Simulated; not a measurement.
**How far is this BeH₂ from the hull?**

Method: DFT PBE, scalar-relativistic, plane waves, PAW. All cells share a 420 eV cutoff and Γ-centred k meshes spaced at most about 0.3 Å⁻¹ (2π included). No spin polarisation.

Energies over the elements count from the elements' standard structures at the same level (H₂ as a molecule), with no fitted energy shifts.

Temperature and zero-point effects are left out. With hydrogen, zero-point motion can shift formation energies by some tens of meV/atom.

The competitors are the elements and 1 reference phase of this chemical system (from databases or known types: BeH2), relaxed at the same level; other known phases may be missing.

The candidate was reached from: 4-connected net, bridging atoms on its edges.

Space group P1 (No. 1). a = 4.459 Å, b = 4.769 Å, c = 5.572 Å, α = 69.43°, β = 89.61°, γ = 80.57°
```tsv
atom	site	symmetry	x	y	z
Be	1a	1	0.3123	0.7843	0.2512
Be	1a	1	0.0561	0.2999	0.2128
Be	1a	1	0.1589	0.8944	0.6347
Be	1a	1	0.6850	0.7190	0.9626
H	1a	1	0.2288	0.5460	0.1688
H	1a	1	0.1812	0.0891	0.0954
H	1a	1	0.2548	0.6703	0.5206
H	1a	1	0.6324	0.7960	0.1947
H	1a	1	0.0281	0.2009	0.4824
H	1a	1	0.7700	0.3936	0.0600
H	1a	1	0.4235	0.8785	0.7855
H	1a	1	0.9118	0.8528	0.7991
```

Task: Where does it stand against these competitors?

Result: Not the lowest form: another structure of the same formula lies lower. Its formation energy is 0.005 eV/atom. The lowest competing phase at this composition is this:

| phase | space group | source | share of atoms | ΔE_f (eV/atom) |
| --- | --- | --- | --- | --- |
| BeH2 | Ibam (No. 72) | Materials Project | 1.0000 | -0.053 |

The candidate lies 58 meV/atom above this phase (59 meV/atom from unrounded values). The candidate matches no cell in the subsets of the Crystallography Open Database and the Materials Project at hand. It is metastable at best. Checks: phonons real on a 2×2×1 q mesh, imaginary between its points (to 28i cm⁻¹, which can come from the interpolation).
